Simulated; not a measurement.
Method: DFT PBE, scalar-relativistic, plane waves, PAW. All cells share a 420 eV cutoff and Γ-centred k meshes spaced at most about 0.3 Å⁻¹ (about 0.25 or finer for metals, 2π included). No spin polarisation.

Each guess is relaxed in cell and atoms at zero pressure, on a coarse mesh first where it starts far from rest and then on a converged one. The steps can't lower the symmetry of the start, but it can rise. Energies are static (0 K, no zero-point motion).

Two unrelaxed guesses for TiAl₄Ni₃:

A. (collinear spin from parallel moments)

```xyz
8
Lattice="5.9794 0.0000 0.0000 0.0000 5.9794 0.0000 0.0000 0.0000 2.9897" Properties=species:S:1:pos:R:3 pbc="T T T"
Ti    2.9897    2.9897    1.4948
Al    1.4948    4.4845    0.0000
Al    1.4948    1.4948    0.0000
Al    4.4845    4.4845    0.0000
Al    4.4845    1.4948    0.0000
Ni    2.9897    0.0000    1.4948
Ni    0.0000    0.0000    1.4948
Ni    0.0000    2.9897    1.4948
```

B. (collinear spin from parallel moments)

```xyz
8
Lattice="4.2281 0.0000 0.0000 0.0000 4.2281 0.0000 0.0000 0.0000 5.9794" Properties=species:S:1:pos:R:3 pbc="T T T"
Ti    2.1140    2.1140    0.0000
Al    2.1140    0.0000    4.4845
Al    0.0000    2.1140    4.4845
Al    2.1140    0.0000    1.4948
Al    0.0000    2.1140    1.4948
Ni    0.0000    0.0000    0.0000
Ni    0.0000    0.0000    2.9897
Ni    2.1140    2.1140    2.9897
```

Problem. Where do they end, and which end is lower?

Solution. B ends lower, by 22 meV/atom. A: P4/mmm at 13.4 Å³/atom → P4/mmm at 13.2 Å³/atom; B: P4/mmm at 13.4 Å³/atom → P4/mmm at 13.2 Å³/atom. Counting all near atoms (those within 1.25 times the shortest distance at each site; a plus sign parts nearer from farther groups; a slash parts the counts of unlike sites), the end of A has Ti 14, Al 12, Ni 8+6 and the end of B has Ti 12+2, Al 13, Ni 8+4/12+2. End of A. Conventional cell: a = 6.026 Å, c = 2.919 Å. Ti is surrounded by 8 Al at 2.69 Å, 2 Ti at 2.92 Å and 4 Ni at 3.01 Å; Al is surrounded by 6 Ni at 2.48–2.59 Å, 2 Ti at 2.69 Å, 4 Al at 2.83–2.92 Å and 2 Al at 3.19 Å; Ni on a site of symmetry mmm is surrounded by 8 Al at 2.59 Å, 4 Ni at 2.92–3.01 Å and 2 Ti at 3.01 Å; 1 more site not described. End of B. Conventional cell: a = 4.029 Å, c = 6.505 Å. Ti has 8 Al at 2.68 Å, 4 Ni at 2.85 Å and 2 Ni at 3.25 Å; Al has 4 Ni at 2.50 Å, 2 Ni at 2.68 Å, 2 Ti at 2.68 Å and 5 Al at 2.85–2.97 Å; Ni on its first site has 8 Al at 2.50 Å, 4 Ni at 2.85 Å and 2 Ni at 3.25 Å; 2 more sites not described.

Ends held by symmetry can be saddle points. Neither end is the lowest form computed: that has space group P4/mmm (No. 123) and lies 70 meV/atom below the better end. The k mesh leaves some 4 meV/atom of noise in the energy of each metallic cell. Some candidate types were left out of the draw beforehand, so a known form may be missing.
